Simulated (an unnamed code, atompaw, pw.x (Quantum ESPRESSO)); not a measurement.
# From atom to crystal: PAW (atompaw) potential for W (Z = 74)

```json
{
  "Element": "tungsten (W)",
  "Generator": "atompaw 4.2.0.5",
  "Type": "PAW",
  "Functional": "PBE",
  "Relativity": "scalar-relativistic",
  "Frozen core": "[Xe]",
  "Valence charge": "20",
  "Reference configuration": "4f14 5d4 6s1.5 6p0.5",
  "Partial waves": "6s (bound); 6s channel at 1.5 Ry; 6p (bound); 6p channel at 1.05 Ry; 5d (bound); 5d channel at 2.3 Ry; 4f (bound); 4f channel at -1.7 Ry",
  "Local potential": "bessel scheme, radius 2.10 bohr",
  "Core correction": "smooth core density matched at 2.20 bohr",
  "Augmentation charge": "sinc compensation charge, radius 2.20 bohr; PAW radius 2.85 bohr; waves and projectors: bloechl"
}
```

Atomic tests: cutoffs needed: 35 Ry and 45 Ry (the cutoffs (Ry, on a coarse ladder) from which the occupation-weighted sum of valence levels, in a spherical-Bessel basis at the reference potential, stays within 10 and 1 mRy of its value at 400 Ry); ghost test: ghost state, extra bound levels that the all-electron valence spectrum of the same l lacks: p at -14.3 eV; a true bound ghost makes a file unfit for plane-wave use (spherical-Bessel basis up to 400 Ry, 20 bohr box); lowest eigenvalue of the overlap operator: 0.02 (p channel).

Crystal test: bcc W in pw.x 7.5, no spin, 14³ k-points, Fermi–Dirac smearing 0.01 Ry, cutoffs 55/550 Ry. The reference is all-electron LAPW (unnamed code) with the same functional, mesh and smearing; V0 and B0 come from Birch–Murnaghan fits to the pressures at five volumes. Errors are pseudo minus all-electron; Δ is the rms difference of the E(V) curves that follow from these fits, minima aligned, over ±6 % about the mean V0. Mesh and smearing are coarse, so the numbers serve the comparison and aren't converged zero-temperature values; the lattice is a test structure that the element need not adopt.

All-electron: a0 = 3.184 Å (V0 = 16.15 Å³/atom), B0 = 300.6 GPa.

Q: How far does the potential miss the all-electron equation of state?

A: converged, but broken (pressure over 100 GPa off). The pressure does not cross zero within the volumes sampled, so no fit is given. The largest radius (2.85 bohr) exceeds half the bond length (2.60 bohr), so the spheres overlap, which is one possible source of error among others. The pseudo pressure rises with volume over part of the range, a mechanical instability. Note: ghost state, extra bound levels that the all-electron valence spectrum of the same l lacks: p at -14.3 eV. A true bound ghost makes a file unfit for plane-wave use. A pressure error of this size marks a broken potential; the numbers have no physical meaning.

| V (Å³/atom) | P all-electron (GPa) | P pseudo (GPa) |
| --- | --- | --- |
| 15.323 | 17.51 | -1040.75 |
| 15.727 | 8.35 | -1027.58 |
| 16.130 | 0.30 | -999.31 |
| 16.533 | -6.79 | -1021.61 |
| 16.936 | -13.02 | -1022.98 |

Q: At the middle volume, how do free energy and pressure move when the wave cutoff is lowered (ecutrho held at 550 Ry)?

A:

```csv
cutoff (Ry),shift of F (meV/atom),shift of P (GPa)
25,+54852.8,-434.19
33,+36001.0,-172.59
44,+12735.9,-259.47
```

Input at the middle volume:

```
&control
  calculation='scf', prefix='x', pseudo_dir='./', outdir='./tmp', tstress=.true., disk_io='none'
/
&system
  ibrav=0, nat=1, ntyp=1, ecutwfc=55, ecutrho=550, nbnd=18,
  occupations='smearing', smearing='fd', degauss=0.01
/
&electrons
  conv_thr=1e-09, mixing_beta=0.4, electron_maxstep=70
/
ATOMIC_SPECIES
W 1.0 W.UPF
CELL_PARAMETERS angstrom
  -1.59168867 1.59168867 1.59168867
  1.59168867 -1.59168867 1.59168867
  1.59168867 1.59168867 -1.59168867
ATOMIC_POSITIONS crystal
W 0.0000 0.0000 0.0000
K_POINTS automatic
14 14 14 0 0 0
```

```bash
pw.x < W.scf.in > W.scf.out
```

Lines of the output:

```
Message from routine setup:
     using ibrav=0 with symmetry is DISCOURAGED, use correct ibrav instead
     lattice parameter (alat)  =       5.2098  a.u.
     unit-cell volume          =     108.8506 (a.u.)^3
     number of electrons       =        20.00
     number of Kohn-Sham states=           18
     kinetic-energy cutoff     =      55.0000  Ry
     charge density cutoff     =     550.0000  Ry
     scf convergence threshold =      1.0E-09
     Exchange-correlation= SLA PW PBX PBC
     number of k points=   104  Fermi-Dirac smearing, width (Ry)=  0.0100
     iteration #  1     ecut=    55.00 Ry     beta= 0.40
     c_bands:  1 eigenvalues not converged
     c_bands:  3 eigenvalues not converged
     c_bands:  1 eigenvalues not converged
     c_bands:  1 eigenvalues not converged
     c_bands:  1 eigenvalues not converged
     c_bands:  1 eigenvalues not converged
     c_bands:  3 eigenvalues not converged
     c_bands:  2 eigenvalues not converged
     [... 7 repeated lines left out ...]
     negative rho (up, down):  3.140E-02 0.000E+00
     total energy              =   -1002.05053759 Ry
     estimated scf accuracy    <      38.58923042 Ry
     iteration #  2     ecut=    55.00 Ry     beta= 0.40
     negative rho (up, down):  9.631E+00 0.000E+00
     total energy              =   -1002.33458393 Ry
     estimated scf accuracy    <      22.51247265 Ry
     iteration #  3     ecut=    55.00 Ry     beta= 0.40
     negative rho (up, down):  8.782E+00 0.000E+00
     total energy              =   -1009.03178183 Ry
     estimated scf accuracy    <       3.72583524 Ry
     iteration #  4     ecut=    55.00 Ry     beta= 0.40
     negative rho (up, down):  7.331E+00 0.000E+00
     total energy              =   -1006.93522227 Ry
     estimated scf accuracy    <       9.10936729 Ry
     iteration #  5     ecut=    55.00 Ry     beta= 0.40
     negative rho (up, down):  1.016E+01 0.000E+00
     total energy              =   -1006.93027050 Ry
     estimated scf accuracy    <       2.41383637 Ry
     iteration #  6     ecut=    55.00 Ry     beta= 0.40
     negative rho (up, down):  1.016E+01 0.000E+00
     total energy              =   -1008.11531204 Ry
     estimated scf accuracy    <       0.67471852 Ry
     iteration #  7     ecut=    55.00 Ry     beta= 0.40
     negative rho (up, down):  8.250E+00 0.000E+00
     total energy              =   -1011.08533053 Ry
     estimated scf accuracy    <       0.88004384 Ry
     iteration #  8     ecut=    55.00 Ry     beta= 0.40
     negative rho (up, down):  8.278E+00 0.000E+00
     total energy              =   -1011.19481660 Ry
     estimated scf accuracy    <       6.39404625 Ry
     [... 24 iterations left out ...]
     iteration # 33     ecut=    55.00 Ry     beta= 0.40
     negative rho (up, down):  1.399E+01 0.000E+00
     total energy              =   -1014.18064585 Ry
     estimated scf accuracy    <       0.00124307 Ry
     iteration # 34     ecut=    55.00 Ry     beta= 0.40
     negative rho (up, down):  1.398E+01 0.000E+00
     total energy              =   -1014.18093520 Ry
     estimated scf accuracy    <       0.00011184 Ry
     iteration # 35     ecut=    55.00 Ry     beta= 0.40
     negative rho (up, down):  1.397E+01 0.000E+00
     total energy              =   -1014.18386803 Ry
     estimated scf accuracy    <       0.00010390 Ry
     iteration # 36     ecut=    55.00 Ry     beta= 0.40
     negative rho (up, down):  1.397E+01 0.000E+00
     total energy              =   -1014.18245116 Ry
     estimated scf accuracy    <       0.00019727 Ry
     iteration # 37     ecut=    55.00 Ry     beta= 0.40
     negative rho (up, down):  1.397E+01 0.000E+00
     total energy              =   -1014.18243533 Ry
     estimated scf accuracy    <       0.00000027 Ry
     iteration # 38     ecut=    55.00 Ry     beta= 0.40
     negative rho (up, down):  1.397E+01 0.000E+00
     total energy              =   -1014.18236415 Ry
     estimated scf accuracy    <       0.00000023 Ry
     iteration # 39     ecut=    55.00 Ry     beta= 0.40
     negative rho (up, down):  1.397E+01 0.000E+00
     total energy              =   -1014.18240920 Ry
     estimated scf accuracy    <       0.00000013 Ry
     iteration # 40     ecut=    55.00 Ry     beta= 0.40
     negative rho (up, down):  1.397E+01 0.000E+00
     the Fermi energy is   -14.8792 ev
!    total energy              =   -1014.18240467 Ry
     estimated scf accuracy    <          2.1E-10 Ry
     smearing contrib. (-TS)   =       0.00000000 Ry
     The total energy is F=E-TS. E is the sum of the following terms:
     one-electron contribution =    -282.21282380 Ry
     hartree contribution      =     415.60973144 Ry
     xc contribution           =     -74.56727908 Ry
     ewald contribution        =    -241.98192058 Ry
     one-center paw contrib.   =    -831.03011265 Ry
     convergence has been achieved in  40 iterations
     negative rho (up, down):  1.397E+01 0.000E+00
          total   stress  (Ry/bohr**3)                   (kbar)     P=    -9993.12
     Message from routine punch:
     Nothing written, as per user request (disk_io='none')
```

The run at the middle volume (104 k-points, 40 iterations) took about 58 s on one core of a shared host (AMD EPYC 9R45 96-Core Processor, 96 threads, 376 GiB, load 34).
